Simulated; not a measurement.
# LuPt3: single point, rPW86-PBE + rVV10 (computed with an electronic-structure code, plane waves, PAW)

```
CELL_PARAMETERS angstrom
4.15126 0.00000 0.00000
0.00000 4.15126 0.00000
0.00000 0.00000 4.15126
ATOMIC_POSITIONS crystal
Lu 0.00000 0.00000 0.00000
Pt 0.00000 0.50000 0.50000
Pt 0.50000 0.50000 0.00000
Pt 0.50000 0.00000 0.50000
```

Command:

```bash
dft run input.yaml --threads 4 --pin off --max-ram 6144MiB --backend cpu --events-out ev --progress --plain --runs-dir out
```

Input file:

```yaml
crystal:
  lattice:
    - [4.1512567792, 0.0, 0.0]
    - [0.0, 4.1512567792, 0.0]
    - [0.0, 0.0, 4.1512567792]
  atoms:
    - { symbol: Lu, position: [0.0, 0.0, 0.0] }
    - { symbol: Pt, position: [0.0, 0.5, 0.5] }
    - { symbol: Pt, position: [0.5, 0.5, 0.0] }
    - { symbol: Pt, position: [0.5, 0.0, 0.5] }
basis:
  ecutwfc: 420
  ecutrho_ratio: 4
kpoints:
  mp_grid: { grid: [8, 8, 8] }
hamiltonian:
  xc: { exchange: rpw86, correlation: pbe }
  dispersion: rvv10
scf:
  occupations: { method: gaussian, width: 0.05 }
output:
  forces: true
  stress: true
  eigenvalues: true
```

Output (shortened):

```
Engine: dft, x86_64-unknown-linux-gnu
Crystal: 4 atoms, lattice volume = 71.538 Å³
Basis set: ecut = 420 eV, 1365 PW (Γ), exchange–correlation on 60×60×60 points (8 copies of the dense FFT grid, shifted against one another)
Bands: 48, of which v1, the nominal top of the filled ones, is band 40 counted from 1 (39 counted from 0)
Symmetry: 48 space group operations
Space group: Pm-3m (ITA 221), of the structure as read, at distance tolerance 4.2e-5 Å
k-points: 35 of 512
rVV10 density: all electrons in the spheres
Initial wavefunctions: pseudopotential atomic-orbital guess
Functional: x = rpw86, c = pbe(β = 0.06672455060314922) + rvv10(b = 6.3, C = 0.0093)
SCF iter   1: F=—  HF=-52581.211894 eV  |F-HF|=—  |Δ(HF+E_count)|=         —  Δρ=1.23e-2  dr2=1.05e-1  ethr=1.77e-3  ⟨swp⟩=6.6  Hψ=7385  notcnv=0
[…]
SCF iter   5: F=—  HF=-52581.185563 eV  |F-HF|=—  |Δ(HF+E_count)|=   4.52e-5  Δρ=2.71e-4  dr2=1.05e-4  ethr=8.65e-7  ⟨swp⟩=2.5  Hψ=2845  notcnv=0  defer=88
SCF iter   6: F=—  HF=-52581.185535 eV  |F-HF|=—  |Δ(HF+E_count)|=   2.77e-5  Δρ=1.29e-4  dr2=2.44e-5  ethr=1.33e-7  ⟨swp⟩=2.0  Hψ=2936  notcnv=0  defer=88
SCF iter   7: F=—  HF=-52581.185532 eV  |F-HF|=—  |Δ(HF+E_count)|=   3.17e-6  Δρ=2.36e-5  dr2=4.12e-7  ethr=3.09e-8  ⟨swp⟩=2.0  Hψ=2814  notcnv=0  defer=88
SCF iter   8: F=-52581.185532 eV  HF=-52581.185532 eV  |F-HF|=3.73e-8  |Δ(HF+E_count)|=   1.33e-7  Δρ=8.72e-6  dr2=4.70e-8  ethr=1.27e-10  ⟨swp⟩=12.3  Hψ=11366  notcnv=0
SCF 1 converged in 8 iterations: F = -52581.185532 eV  dr2 = 4.70e-8
  greatest PAW one-centre occupation: 1.000 electrons in one spin orbital (limit 2), on the Pt atom at site 1 (counted from 0), in its partial waves of l = 0
SCF converged after 8 iterations
Free energy (F): -52581.185532 eV
Harris-Foulkes:  -52581.185532 eV  (|F-HF|=3.73e-8)
Internal energy: -52581.180678 eV  (E = F + TS)
E sigma→0 (E₀):  -52581.183105 eV
Entropy (-TS):   -0.004854 eV (-1.213 meV/atom)
Fermi energy:    19.964290 eV
--- Forces (eV/Å), atoms counted from 1 ---
  atom   1  Lu    -0.00000000    -0.00000000    -0.00000000
  atom   2  Pt     0.00000000    -0.00000000     0.00000000
  atom   3  Pt     0.00000000     0.00000000     0.00000000
  atom   4  Pt    -0.00000000    -0.00000000     0.00000000
--- Stress (GPa, compression-positive) ---
       -3.670103       0.000000      -0.000000
       -0.000000      -3.670103       0.000000
        0.000000       0.000000      -3.670103
  P = ⅓ Tr σ = -3.6701 GPa (-36.701 kbar)
```

In short: gap on the mesh zero (metallic on this mesh); pressure -3.7 GPa; this cell is a step in a search for zero pressure at this level, not its equilibrium.

Time: 1.4 s on 4 threads of Intel(R) Xeon(R) 6975P-C (Granite Rapids), with other jobs on the host, peak memory 0.55 GiB.

Caveats: spin–orbit coupling is left out; the cell typed comes from this study's own search for zero pressure; the cell was built on a prototype listed for this compound, which may not be its ambient form.
